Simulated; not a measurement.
CrSTe, MoSTe, WSTe: one prototype (Janus 2H monolayer), with Cr, Mo, W on the same site. Each was relaxed with r2SCAN in a PAW code, and the gaps are read on those cells (d direct, i indirect). Simulated, non-magnetic, generated structures, which need not be known phases.

```
compound  a (Å)   gap, PBE (eV)  gap, r2SCAN (eV)  gap, HSE06 (eV)
   CrSTe  3.272  0.21 i (Γ → K)    0.24 i (Γ → K)   0.62 i (Γ → K)
   MoSTe  3.368  0.96 i (Γ → K)    1.03 i (Γ → K)   1.42 i (Γ → K)
    WSTe  3.362  1.17 i (Γ → K)    1.26 i (Γ → K)   1.64 i (Γ → K)
```

From CrSTe to MoSTe, a changes by +0.096 Å and the HSE06 gap by +0.80 eV. From MoSTe to WSTe, a changes by -0.006 Å and the HSE06 gap by +0.22 eV.

No spin-orbit coupling is included; it can move band edges with weight on the heavy atoms by tenths of an eV.

The meshes of the hybrids are coarse, so their gaps aren't converged to the digits shown.

For some runs the program warns that the potential is rough where the density is thin, which bears on empty states near the vacuum.

Run times: 7 of the runs behind this (inputs of 3 atoms) took 7.4 s to 4.1 min of wall time each (median 23 s), on 2 to 4 threads of Intel Xeon at 2.5 GHz (Skylake/Cascade Lake), where recorded. Some hosts were shared, and the program was a development build.
